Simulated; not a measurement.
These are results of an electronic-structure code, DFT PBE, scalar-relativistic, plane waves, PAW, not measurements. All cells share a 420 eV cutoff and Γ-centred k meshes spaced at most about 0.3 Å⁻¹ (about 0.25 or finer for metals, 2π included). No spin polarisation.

These are static total energies at zero pressure.

Compare these two cells of AlAsPd3, each relaxed at this level.

A.

```cif
data_structure
_symmetry_space_group_name_H-M 'Pm-3m'
_symmetry_Int_Tables_number 221
_cell_length_a 4.5646
_cell_length_b 4.5646
_cell_length_c 4.5646
_cell_angle_alpha 90.000
_cell_angle_beta 90.000
_cell_angle_gamma 90.000
_cell_volume 95.11
loop_
_atom_site_label
_atom_site_type_symbol
_atom_site_symmetry_multiplicity
_atom_site_Wyckoff_symbol
_atom_site_fract_x
_atom_site_fract_y
_atom_site_fract_z
_atom_site_occupancy
Al1 Al 1 b 0.50000 0.50000 0.50000 1
As1 As 1 a 0.00000 0.00000 0.00000 1
Pd1 Pd 3 c 0.00000 0.50000 0.50000 1
```

B.

```cif
data_structure
_symmetry_space_group_name_H-M 'P4/mmm'
_symmetry_Int_Tables_number 123
_cell_length_a 4.6281
_cell_length_b 4.6281
_cell_length_c 4.6347
_cell_angle_alpha 90.000
_cell_angle_beta 90.000
_cell_angle_gamma 90.000
_cell_volume 99.27
loop_
_atom_site_label
_atom_site_type_symbol
_atom_site_symmetry_multiplicity
_atom_site_Wyckoff_symbol
_atom_site_fract_x
_atom_site_fract_y
_atom_site_fract_z
_atom_site_occupancy
Al1 Al 1 c 0.50000 0.50000 0.00000 1
As1 As 1 d 0.50000 0.50000 0.50000 1
Pd1 Pd 1 a 0.00000 0.00000 0.00000 1
Pd2 Pd 2 e 0.50000 0.00000 0.50000 1
```

Question: Which placement of the atoms is lower in energy, and by how much?

Answer: A is lower, by 114 meV/atom. The two share one framework of sites and differ in which element sits where. A has the antiperovskite type, space group Pm-3m (No. 221), 19.0 Å³/atom and no gap on its mesh; B has space group P4/mmm (No. 123), 19.9 Å³/atom and no gap. Counting Al or Pd atoms around As (for each partner element, those within 1.25 times its shortest distance or 1.15 times the sum of covalent radii, where it is the nearest in units of that sum or under 1.3; the shortest distance is added where it is long for a bond), A has As 12 from 3.2 Å and B has As 6. The denser one is the lower, and pressure would at first widen the difference. Even the lower one lies +0.20 eV/atom against the reference forms of the elements (uncorrected), so neither is stable at this level. Both come from invented guesses. The lowest form computed isn't among them: it has the antiperovskite type, space group Pm-3m (No. 221), 19.9 Å³/atom and lies 65 meV/atom below the best shown.

Cells relaxed within their symmetry can be saddle points.
